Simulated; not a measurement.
## An added P started as a split pair with a P atom in zincblende GaP, 65 atoms, charge 0

Computed with an electronic-structure code, DFT, PBEsol, PAW, plane waves.

Command:

```sh
dft run in.yaml --threads 8 --pin off --max-ram 118750MiB --runs-dir r --events-out ev --progress --plain --backend cuda --devices 0,
```

The input less its lattice and atoms (starting moments on atoms near the defect: 1 μB in all):

```yaml
crystal:
  symmetry: { detect: false }
kpoints:
  mp_grid: { grid: [1, 1, 1], shift: [0.25, 0.25, 0.25] }
hamiltonian:
  xc: pbesol
magnetization:
  spin_polarized: true
scf:
  occupations: { method: fermi_dirac, width: 0.01 }
relax:
  f_tol: 0.03
  max_steps: 80
  escape_saddle: false
  adjacent_minimum: "off"
output:
  forces: true
  eigenvalues: true
  populations: true
```

Start:

```
Ga P
1.0
    10.87698    0.00000    0.00000
     0.00000   10.87698    0.00000
     0.00000    0.00000   10.87698
Ga P
32 33
Cartesian
  10.8702 10.8710 10.8357
  10.8180 10.8560 5.4508
  10.8761 5.4530 0.0283
  0.0504 5.4370 5.4272
  5.4443 0.0171 10.8761
  5.4598 0.0008 5.4268
  5.4344 5.4254 0.0109
  5.4738 5.4235 5.4659
  2.7367 2.7398 0.0449
  2.7388 2.7062 5.4452
  2.6973 8.1538 10.8495
  2.7203 8.1245 5.4492
  8.1635 2.7437 10.8764
  8.1468 2.7457 5.4419
  8.1587 8.1181 10.8624
  8.1767 8.1676 5.4424
  2.7402 0.0390 2.7427
  2.7155 0.0291 8.1503
  2.7201 5.4357 2.7205
  2.7329 5.4790 8.1305
  8.1571 0.0088 2.7244
  8.1246 0.0284 8.1561
  8.1336 5.4001 2.7548
  8.1712 5.4185 8.1609
  10.8632 2.7131 2.7168
  10.8579 2.7240 8.1687
  10.8688 8.1829 2.7500
  10.8495 8.1372 8.1516
  5.4464 2.7192 2.7234
  5.3979 2.7432 8.1303
  5.4754 8.1720 2.7079
  5.4174 8.1337 8.1613
  1.3872 1.3861 1.3538
  1.3614 1.3670 6.7973
  1.3321 6.7990 1.3242
  1.3341 6.8391 6.7921
  6.8082 1.3572 1.3645
  6.7935 1.3555 6.7590
  6.7554 6.8139 1.3498
  5.9708 5.9567 6.8211
  4.0452 4.0838 1.3732
  4.0752 4.0572 6.7673
  4.0449 9.5093 1.3060
  4.0947 9.5140 6.8221
  9.4953 4.0807 1.3616
  9.5034 4.0721 6.8133
  9.5173 9.5275 1.3696
  9.5059 9.5015 6.8111
  4.0632 1.3548 4.0499
  4.0910 1.3685 9.5183
  4.0628 6.8029 4.1099
  4.0681 6.7808 9.5414
  9.5139 1.3594 4.0674
  9.5258 1.3630 9.5242
  9.4874 6.7487 4.0804
  9.5304 6.8196 9.5324
  1.3298 4.0660 4.0790
  1.3608 4.0739 9.5241
  1.3471 9.5102 4.0882
  1.4002 9.5242 9.5144
  6.7950 4.0898 4.0794
  6.7678 4.0925 9.5296
  6.7824 9.5316 4.0896
  6.7805 9.5530 9.5263
  7.5854 7.6317 6.7766
```

Steps:

```tsv
step	energy less the first (eV)	largest force component (eV/Å)
start	0.000	34.424
1	-14.254	8.635
2	-17.141	2.444
3	-17.624	0.408
4	-17.645	0.442
5	-17.647	0.171
6	-17.663	0.216
7	-17.667	0.232
8	-17.672	0.018
9	-17.672	0.018
```

A structure on the way, about -17.14 eV from the start:

```xyz
65
Lattice="10.8770 0.0000 0.0000 0.0000 10.8770 0.0000 0.0000 0.0000 10.8770" Properties=species:S:1:pos:R:3 pbc="T T T"
Ga   10.8712   10.8722   10.8606
Ga    0.0332    0.0436    5.4102
Ga    0.0142    5.4362    0.0275
Ga    0.0177    5.4402    5.4316
Ga    5.4185    0.0229    0.0260
Ga    5.4553   10.8709    5.4311
Ga    5.4296    5.4299   10.8670
Ga    5.3319    5.3449    5.3038
Ga    2.7135    2.7276    0.0056
Ga    2.6625    2.6571    5.4104
Ga    2.6868    8.1598    0.0054
Ga    2.7124    8.1564    5.4421
Ga    8.1584    2.6981    0.0223
Ga    8.1478    2.7268    5.4367
Ga    8.1607    8.1585   10.8711
Ga    8.2725    8.2563    5.2652
Ga    2.7152    0.0143    2.7096
Ga    2.7143    0.0050    8.1617
Ga    2.7155    5.4359    2.7106
Ga    2.7204    5.4275    8.1322
Ga    8.1567    0.0216    2.7059
Ga    8.1538    0.0003    8.1377
Ga    8.1481    5.4295    2.7074
Ga    8.2032    5.3776    8.2396
Ga   10.8705    2.7176    2.7052
Ga   10.8680    2.7201    8.1676
Ga    0.0078    8.1730    2.7127
Ga   10.8553    8.1763    8.1285
Ga    5.4259    2.7152    2.7180
Ga    5.3925    2.7268    8.1324
Ga    5.4456    8.1705    2.6869
Ga    5.3941    8.2059    8.2333
P     1.3525    1.3656    1.3467
P     1.3491    1.3543    6.8198
P     1.3550    6.8021    1.3643
P     1.3503    6.8059    6.7977
P     6.7882    1.3676    1.3738
P     6.7881    1.3656    6.7899
P     6.7878    6.7950    1.3409
P     6.0981    6.0537    7.1269
P     4.0712    4.0786    1.3528
P     3.9768    3.9862    6.7308
P     4.0541    9.5183    1.3493
P     4.0849    9.5164    6.7911
P     9.5093    4.0758    1.3558
P     9.5101    4.0815    6.7896
P     9.5132    9.5259    1.3612
P     9.5857    9.5975    6.7383
P     4.0741    1.3393    4.0689
P     4.0721    1.3658    9.5202
P     4.0559    6.8241    4.0475
P     4.0280    6.7933    9.5429
P     9.5136    1.3740    4.0685
P     9.5092    1.3533    9.5124
P     9.5399    6.7777    4.0309
P     9.5502    6.8093    9.5417
P     1.3438    4.0756    4.0650
P     1.3525    4.0837    9.5152
P     1.3662    9.5213    4.0704
P     1.3523    9.5125    9.5069
P     6.7950    4.0727    4.0489
P     6.7862    4.0207    9.5524
P     6.7969    9.5436    4.0312
P     6.7914    9.5679    9.5586
P     7.5474    7.5951    7.1308
```

End:

```
Ga P
1.0
    10.87698    0.00000    0.00000
     0.00000   10.87698    0.00000
     0.00000    0.00000   10.87698
Ga P
32 33
Cartesian
  10.8652 10.8738 10.8526
  0.1226 0.1306 5.3763
  10.8607 5.4435 10.8733
  10.8489 5.4520 5.4392
  5.4378 10.8658 10.8695
  5.4444 10.8564 5.4402
  5.3994 5.4078 0.0252
  5.3497 5.3572 5.3555
  2.6999 2.7066 10.8641
  2.7059 2.7134 5.4246
  2.6348 8.1570 0.0499
  2.6986 8.1554 5.4177
  8.1479 2.6433 0.0490
  8.1475 2.7058 5.4175
  8.1410 8.1475 10.8443
  8.3901 8.3936 5.1648
  2.7291 0.0014 2.6911
  2.7077 10.8614 8.1569
  2.6968 5.4281 2.7275
  2.6837 5.4144 8.1432
  8.1630 0.0121 2.6856
  8.1709 10.8566 8.0951
  8.1470 5.4385 2.6800
  8.1513 5.2399 8.3201
  10.8708 2.7358 2.6911
  10.8532 2.7157 8.1563
  0.0065 8.1714 2.6837
  10.8477 8.1787 8.0954
  5.4213 2.7031 2.7266
  5.4061 2.6922 8.1423
  5.4310 8.1547 2.6803
  5.2300 8.1576 8.3213
  1.3435 1.3508 1.3445
  1.3987 1.4065 6.8229
  1.3326 6.7821 1.3801
  1.3458 6.7956 6.7810
  6.7745 1.3380 1.3791
  6.7878 1.3540 6.7809
  6.7815 6.7892 1.3295
  6.2743 6.2863 7.2649
  4.0448 4.0518 1.3772
  4.0274 4.0361 6.7757
  4.0639 9.5123 1.3356
  4.0618 9.4925 6.7866
  9.5041 4.0702 1.3359
  9.4845 4.0699 6.7857
  9.5026 9.5103 1.3280
  9.6808 9.6898 6.6924
  4.0684 1.3408 4.0853
  4.0628 1.3391 9.5171
  4.0672 6.8120 4.0504
  3.9376 6.7508 9.6253
  9.5240 1.3783 4.0448
  9.4912 1.3405 9.5023
  9.5525 6.7883 3.9964
  9.5044 6.7820 9.4857
  1.3333 4.0753 4.0849
  1.3315 4.0694 9.5175
  1.3712 9.5321 4.0450
  1.3319 9.4996 9.5024
  6.8043 4.0746 4.0501
  6.7425 3.9475 9.6233
  6.7811 9.5569 3.9999
  6.7767 9.5086 9.4818
  7.7763 7.7668 7.2287
```

Self-consistency was reached.

Time: 23 s of wall time on one NVIDIA GB300 with 8 processor threads, on a host shared with other runs; peak host memory 2 GiB.

Problem. How much energy did the relaxation gain, and which atom moved most?

Solution. 17.67 eV in 9 steps, from a start with small random displacements (neighbours that lie too close to an added atom are first pushed off); atom 40 (P) moved 0.63 Å, the median atom 0.05 Å (drift of the whole cell removed).

The moment started at 1 μB and ended at 1.0 μB; no other spin state is shown. The one k point has no symmetry partners, which can distort the end along one axis.
